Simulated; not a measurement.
Computed with DFT PBE, scalar-relativistic, plane waves, PAW. Cutoff 420 eV, Γ-centred meshes of about 0.25 Å⁻¹ or finer for metals and 0.3 Å⁻¹ for insulators (2π included), Gaussian smearing. No spin polarisation.

These are static total energies at zero pressure.

Two relaxed structures of BiTe2O:

A.

```cif
data_structure
_symmetry_space_group_name_H-M 'P4/nmm:1'
_symmetry_Int_Tables_number 129
_cell_length_a 4.2163
_cell_length_b 4.2163
_cell_length_c 11.4236
_cell_angle_alpha 90.000
_cell_angle_beta 90.000
_cell_angle_gamma 90.000
_cell_volume 203.08
loop_
_atom_site_label
_atom_site_type_symbol
_atom_site_symmetry_multiplicity
_atom_site_Wyckoff_symbol
_atom_site_fract_x
_atom_site_fract_y
_atom_site_fract_z
_atom_site_occupancy
Bi1 Bi 2 c 0.00000 0.50000 0.89693 1
Te1 Te 2 b 0.50000 0.50000 0.50000 1
Te2 Te 2 c 0.50000 0.00000 0.74016 1
O1 O 2 a 0.50000 0.50000 0.00000 1
```

B.

```cif
data_structure
_symmetry_space_group_name_H-M 'I4/mmm'
_symmetry_Int_Tables_number 139
_cell_length_a 4.1477
_cell_length_b 4.1477
_cell_length_c 24.4534
_cell_angle_alpha 90.000
_cell_angle_beta 90.000
_cell_angle_gamma 90.000
_cell_volume 420.69
loop_
_atom_site_label
_atom_site_type_symbol
_atom_site_symmetry_multiplicity
_atom_site_Wyckoff_symbol
_atom_site_fract_x
_atom_site_fract_y
_atom_site_fract_z
_atom_site_occupancy
Bi1 Bi 4 e 0.50000 0.50000 0.20087 1
Te1 Te 4 c 0.00000 0.50000 0.00000 1
Te2 Te 4 e 0.00000 0.00000 0.12358 1
O1 O 4 d 0.50000 0.00000 0.25000 1
```

Question: Which form is favoured at zero pressure, and by what margin per atom?

Answer: They are level within the accuracy (3 meV/atom apart, with A the lower in these runs). A has space group P4/nmm (No. 129), 25.4 Å³/atom and no gap on its mesh; B has space group I4/mmm (No. 139), 26.3 Å³/atom and no gap. Counting O or Te atoms around Bi (for each partner element, those within 1.25 times its shortest distance or 1.15 times the sum of covalent radii, where it is the nearest in units of that sum or under 1.3; a plus sign parts groups by distance over the sum of covalent radii), A and B both have Bi 8+1. A and B both hold Te–Te nets. Both come from trial cells of a structure search, whose lowest cell (P2_1/m, 25.8 Å³/atom) lies 126 meV/atom below the lower of the two.

For metals, differences of a few meV/atom aren't resolved. Weakly bound directions are ill-defined at this level, which has no dispersion term (I4/mmm), and this can change margins and order among such cells. Spin–orbit coupling, which can matter for Bi and Te, is left out. Cells relaxed within their symmetry can be saddle points. Some candidate types were left out of the draw beforehand, so a known form may be missing.

Timing: 3 of the runs behind this (PBE cell relaxation; inputs of 8 atoms) took 3.5 to 12 min of wall time each, on one thread of Intel Xeon Platinum 8259CL (Skylake/Cascade Lake). Launch command: `dft run input.yaml --threads 1 --pin off --max-ram 2560MiB --backend cpu --events-out ev --progress --plain --runs-dir out`. The hosts were shared, and the program was a development build.
